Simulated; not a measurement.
Method: DFT PBE, scalar-relativistic, plane waves, PAW. Settings: cutoff 420 eV, Γ-centred meshes spaced at most about 0.3 Å⁻¹, and about 0.25 Å⁻¹ or finer for metals (2π included), Gaussian smearing. Collinear spin in cells that started with moments and kept them past the coarse steps, no spin elsewhere.

These are static total energies at zero pressure. All come from trial cells, and lower structures may exist.

Question: Which of these relaxed structures of ZrBr3 is the lowest in energy?
A.

```xyz
4
Lattice="-2.4122 2.4122 3.9847 2.4122 -2.4122 3.9847 2.4122 2.4122 -3.9847" Properties=species:S:1:pos:R:3 pbc="T T T"
Zr    0.0000    0.0000    0.0000
Br    0.0000    2.4122    1.9924
Br    2.4122    0.0000    1.9924
Br    0.0000    0.0000    3.9847
```

B.

```xyz
4
Lattice="4.6052 0.0000 0.0000 0.0000 4.6052 0.0000 0.0000 0.0000 4.6052" Properties=species:S:1:pos:R:3 pbc="T T T"
Zr    0.0000    0.0000    0.0000
Br    0.0000    2.3026    2.3026
Br    2.3026    2.3026    0.0000
Br    2.3026    0.0000    2.3026
```

C.

```xyz
4
Lattice="3.3205 0.0000 0.0000 0.0000 3.3205 0.0000 0.0000 0.0000 9.3350" Properties=species:S:1:pos:R:3 pbc="T T T"
Zr    0.0000    0.0000    0.0000
Br    1.6603    1.6603    7.6834
Br    0.0000    0.0000    4.6675
Br    1.6603    1.6603    1.6516
```

D.

```xyz
4
Lattice="-3.0573 3.0573 3.0573 3.0573 -3.0573 3.0573 3.0573 3.0573 -3.0573" Properties=species:S:1:pos:R:3 pbc="T T T"
Zr    0.0000    0.0000    0.0000
Br    3.0573    0.0000    0.0000
Br    0.0000    3.0573    0.0000
Br    0.0000    0.0000    3.0573
```

Answer: C. It has space group P4/mmm (No. 123); the next, A, with space group I4/mmm (No. 139), lies 0.34 eV/atom higher. Largest moments: C no spin, A 0.8 μB, B 0.9 μB, D 1.1 μB. Counting Br atoms around Zr (those within 1.25 times the shortest such distance or 1.15 times the sum of covalent radii; a plus sign parts nearer from farther groups), the lowest has Zr 8 and the next has Zr 8+4.

Weakly bound directions are ill-defined at this level, which has no dispersion term (P4/mmm), and this can change margins and order among such cells. In P4/mmm an odd number of electrons in the primitive cell allows no gap without spin; a larger cell or a magnetic state could open one. The magnetic state reached may not be the lowest. Cells relaxed within their symmetry can be saddle points. Some candidate types were left out of the draw beforehand, so a known form may be missing.

Timing: 4 of the runs behind this (PBE cell relaxation; inputs of 4 atoms) took 3.2 to 12 min of wall time each, on one thread of Intel Xeon at 2.5 GHz (Skylake/Cascade Lake). Launch command: `dft run input.yaml --threads 1 --pin off --max-ram 2560MiB --backend cpu --events-out ev --progress --plain --runs-dir out`. The hosts were shared with other jobs. The program was a development build.
